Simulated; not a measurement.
All numbers below come from DFT PBE, scalar-relativistic, plane waves, PAW. All cells share a 420 eV cutoff and Γ-centred k meshes spaced about 0.3 Å⁻¹ or finer (0.25 for metals, 2π included). No spin polarisation.

These are static total energies at zero pressure.

Two forms of LiAl₃O were relaxed alike.

A.

```
CELL_PARAMETERS angstrom
2.89370 0.00000 0.00000
-1.44685 2.50601 0.00000
0.00000 0.00000 9.26765
ATOMIC_POSITIONS crystal
Li 0.00000 0.00000 0.25049
Al 0.33333 0.66667 0.99193
Al 0.33333 0.66667 0.50695
Al 0.66667 0.33333 0.75053
O 0.66667 0.33333 0.10910
```

B.

```
CELL_PARAMETERS angstrom
3.15867 -3.58150 0.00000
3.15867 3.58150 0.00000
-2.78057 0.00000 3.15699
ATOMIC_POSITIONS crystal
Li 0.50000 0.50000 0.00000
Al 0.00000 0.00000 0.00000
Al 0.75798 0.24202 0.50000
Al 0.24202 0.75798 0.50000
O 0.50000 0.50000 0.50000
```

Question: Which would you expect to be lower, and how large is the difference?

Answer: A is lower, by 170 meV/atom. A has space group P3m1 (No. 156), 13.4 Å³/atom and no gap on its mesh; B has space group C2/m (No. 12), 14.3 Å³/atom and no gap. Counting Al or Li atoms around O (for each partner element, those within 1.25 times its shortest distance or 1.15 times the sum of covalent radii, where it is the nearest in units of that sum or under 1.3), A has O 6 and B has O 4. The denser one is the lower, and pressure would at first widen the difference. In A, around Li lie 3 O at 2.12 Å, 6 Li at 2.89 Å and 6 Al at 2.91–2.92 Å; around Al on its first site lie 3 O at 1.99 Å and 9 Al at 2.79–2.89 Å; O has 3 Al at 1.99 Å, 3 Li at 2.12 Å, 6 O at 2.89 Å, 1 Al at 3.32 Å and 3 Al at 3.51 Å; 2 more sites not described. In B, Li has 2 O at 2.10 Å; around Al on a site of symmetry 2/m lie 2 O at 2.37 Å and 4 Al at 2.73 Å; around O lie 2 Al at 1.85 Å, 2 Li at 2.10 Å and 2 Al at 2.37 Å; 1 more site not described. Both come from trial cells of a structure search, whose lowest cell (P-3m1, 13.3 Å³/atom) lies 159 meV/atom below the lower of the two.

Trial moments fell under 0.15 μB along the way in P3m1 and C2/m; another start might hold them. Cells relaxed within their symmetry can be saddle points. Some types were kept out of the candidates beforehand, so the set may lack a known form.

Wall time of the runs, where recorded: PBE single point (4 runs, 5 atoms), 6.3 to 7.2 s each; PBE cell relaxation (3 runs, 5 to 10 atoms), 29 s to 1.9 min each. They ran on one thread of AMD EPYC 7R43 (Zen 3). Launch command: `dft run input.yaml --threads 1 --pin off --max-ram 2560MiB --backend cpu --events-out ev --progress --plain --runs-dir out`. This isn't a like-for-like benchmark. The hosts were shared, and the program was a development build.
